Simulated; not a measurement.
Level of theory: DFT PBE, scalar-relativistic, plane waves, PAW. All cells share a 420 eV cutoff and Γ-centred k meshes spaced at most about 0.3 Å⁻¹ (about 0.25 or finer for metals, 2π included). No spin polarisation.

Each guess is relaxed in cell and atoms at zero pressure, on a coarse mesh first where it starts far from rest and then on a converged one. The steps can't lower the symmetry of the start, but it can rise. Energies are static (0 K, no zero-point motion).

Two unrelaxed guesses for Ga4TeAs:

A.

```xyz
6
Lattice="0.0000 3.9716 3.9716 3.9716 0.0000 3.9716 3.9716 3.9716 0.0000" Properties=species:S:1:pos:R:3 pbc="T T T"
Ga    4.9672    2.9761    2.9761
Ga    2.9761    4.9672    2.9761
Ga    2.9761    2.9761    4.9672
Ga    4.9672    4.9672    4.9672
Te    0.0000    0.0000    0.0000
As    1.9858    1.9858    1.9858
```

B.

```xyz
6
Lattice="4.0285 0.0000 0.0000 0.0000 4.0285 0.0000 0.0000 0.0000 6.8229" Properties=species:S:1:pos:R:3 pbc="T T T"
Ga    0.0000    0.0000    4.1276
Ga    2.0142    2.0142    0.7172
Ga    2.0142    2.0142    6.1057
Ga    0.0000    0.0000    2.6952
Te    2.0142    2.0142    3.4114
As    0.0000    0.0000    0.0000
```

**Question.** Which guess leads to the lower structure, and by how much?

**Answer.** B ends lower, by 130 meV/atom. A: F-43m at 20.9 Å³/atom → F-43m at 21.9 Å³/atom; B: P4/mmm at 18.5 Å³/atom → P4/mmm at 21.7 Å³/atom. The shortest distance is 2.85 Å (Ga–Ga) in the end of A and 2.69 Å (Ga–Ga) in the end of B. End of A. Conventional cell: a = 8.071 Å. Around Ga lie 6 Ga at 2.85–2.86 Å, 3 As at 3.35 Å and 3 Te at 3.35 Å; around Te lie 12 Ga at 3.35 Å and 4 As at 3.49 Å; around As lie 12 Ga at 3.35 Å and 4 Te at 3.49 Å. End of B. Conventional cell: a = 3.800 Å, c = 9.016 Å. Ga on its first site is surrounded by 1 As at 2.87 Å, 5 Ga at 3.09–3.27 Å and 4 Te at 3.15 Å; Te is surrounded by 10 Ga at 3.15–3.16 Å and 4 Te at 3.80 Å; around As lie 10 Ga at 2.87–3.01 Å; 1 more site not described.

Ends held by symmetry can be saddle points. Even the lowest of the cells shown lies +0.08 eV/atom against the elements. These runs have no spin–orbit coupling, which can matter for Te. In P4/mmm, F-43m an odd number of electrons in the primitive cell allows no gap without spin; a larger cell or a magnetic state could open one. Some candidate types were left out of the draw beforehand, so a known form may be missing.
